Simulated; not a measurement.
Input and output of a single-point calculation on Al3As2N as one 6-atom ordering on the zincblende lattice (a plane-wave code, HSE06). Cell and atoms come from a relaxation with r2SCAN.

```yaml
crystal:
  lattice:
    - [-1.8471853254, 5.6102975671, 2.5738004108]
    - [1.8471853254, -5.6102975671, 2.5738004108]
    - [1.8471853254, 5.6102975671, -2.5738004108]
  atoms:
    - { symbol: "N", position: [-0.0012628319, -0.0012628319, 0.0] }
    - { symbol: Al, position: [0.1823625743, 0.6823625743, 0.5] }
    - { symbol: As, position: [0.3325233412, -0.0046055604, 0.3371289016] }
    - { symbol: Al, position: [0.6493797383, 0.7890556892, 0.8603240491] }
    - { symbol: As, position: [0.6582655379, -0.0046055604, 0.6628710984] }
    - { symbol: Al, position: [0.92873164, 0.7890556892, 0.1396759509] }
kpoints:
  mp_grid: { grid: [6, 6, 6] }
  band_path:
    path:
      - [0.0, 0.0, 0.0]
      - [0.5, -0.5, 0.5]
      - [0.2771012395, -0.2771012395, 0.7228987605]
      - [-0.2771012395, 0.2771012395, 0.2771012395]
      - [0.3026160143, 0.3026160143, -0.3026160143]
      - [0.6973839857, -0.3026160143, 0.3026160143]
      - [0.0, 0.5, 0.0]
      - [0.25, 0.25, 0.25]
      - [0.5, 0.0, 0.0]
    npoints: 1
hamiltonian:
  xc: hse06
scf:
  occupations: { method: fermi_dirac, width: 0.02 }
  n_extra_bands: 5
output:
  forces: true
  stress: true
  eigenvalues: true
```

The output follows, shortened, with numbered blanks.
```
Functional definition: HSE06
Crystal: 6 atoms, lattice volume = 106.692 Å³
Basis set: ecut = 420 eV, 2085 PW (Γ), FFT grids on a1+a2, a2+a3, a3
Bands: 27, of which v1, the nominal top of the filled ones, is band 22 counted from 1 (21 counted from 0)
[1]
Exchange kernel: α = 0.2500, screened, ω = 0.2079 Å⁻¹, Wigner–Seitz truncation, v(0) = 1046.7747 eV·Å³, q-mesh 6×6×6
hybrid outer 1: dexx = +1.508e-2 eV, tail = 8.20e-5 eV
hybrid outer 2: dexx = +8.103e-7 eV, tail = 2.43e-8 eV, Δε = 1.33e-3 eV, ΔF = 1.32e-3 eV/Å
hybrid SCF converged: 2 outer / 15 inner (+7 warm-up)
Free energy (F): -11715.967446 eV
[2]
--- Forces (eV/Å), atoms counted from 1 ---
[3]
--- Stress (GPa, compression-positive) ---
       -0.113473       0.000000       0.000000
        0.000000      -0.160771       0.000000
        0.000000       0.000000      -0.105405
  P = ⅓ Tr σ = -0.1265 GPa (-1.265 kbar)
--- Band table (eV; the first three rows and the last of 46) ---
[4]
```

The rows of the band table are 0: (0, 0, 0) = Γ, 1: (0, 0, 1/6), 2: (0, 0, 1/3), 45: (-1/2, -1/2, -1/2) = X.

Question: What stood in the gaps? They hold the Fermi energy and the band table, the forces, the symmetry found.

Answer:
```
[1]
Symmetry: 4 space group operations
Space group: Imm2 (ITA 44)
[2]
Fermi energy:    7.988527 eV
[3]
  atom   1  N       0.00000      0.00000    -0.00205
  atom   2  Al      0.00000      0.00000    -0.08589
  atom   3  As      0.00000    -0.01020    -0.01337
  atom   4  Al      0.00000      0.07550      0.05732
  atom   5  As      0.00000      0.01020    -0.01337
  atom   6  Al      0.00000    -0.07550      0.05732
[4]
  k-point 0: bands = […, 2.5886, 2.7413, 6.0890, 6.0967, 6.1655, 7.4434, 8.2462, 10.8849, 11.4938, 13.4014, …]
  k-point 1: bands = […, 2.8047, 2.8879, 4.8399, 5.6546, 5.8149, 6.0841, 9.3164, 11.5332, 12.4123, 13.0307, …]
  k-point 2: bands = […, 3.0681, 3.2608, 3.7476, 4.4002, 4.9940, 5.7808, 9.8577, 10.8152, 11.5840, 11.9757, …]
  k-point 45: bands = […, 2.9070, 4.1694, 4.5615, 5.3252, 6.1665, 7.7299, 8.3448, 10.4771, 11.7567, 11.8971, …]
```
The trailing digits, and the zero of the energies, depend on the potentials and thresholds.

The HSE06 gap is indirect, 0.52 eV (X to Γ), below the direct gap of 0.61 eV at X. The gap is the least over the mesh and the extra points. The mean stress, -0.1 GPa, is small, and the program warns that its thresholds are loose for a hybrid's stress. The largest force is 0.09 eV/Å.

Command: `dft run input.yaml --threads 4 --pin off --max-ram 6451MiB --backend cpu --events-out ev --progress --plain --runs-dir out`.

Question: What wall time did it need on 4 threads of Arm Neoverse V2, with other jobs on the host, and how much host memory at the peak?

Answer: About 3.6 min, with a peak of 5.3 GiB.

All values are calculated for a non-magnetic cell, which may be hypothetical.

Spin-orbit coupling is left out.
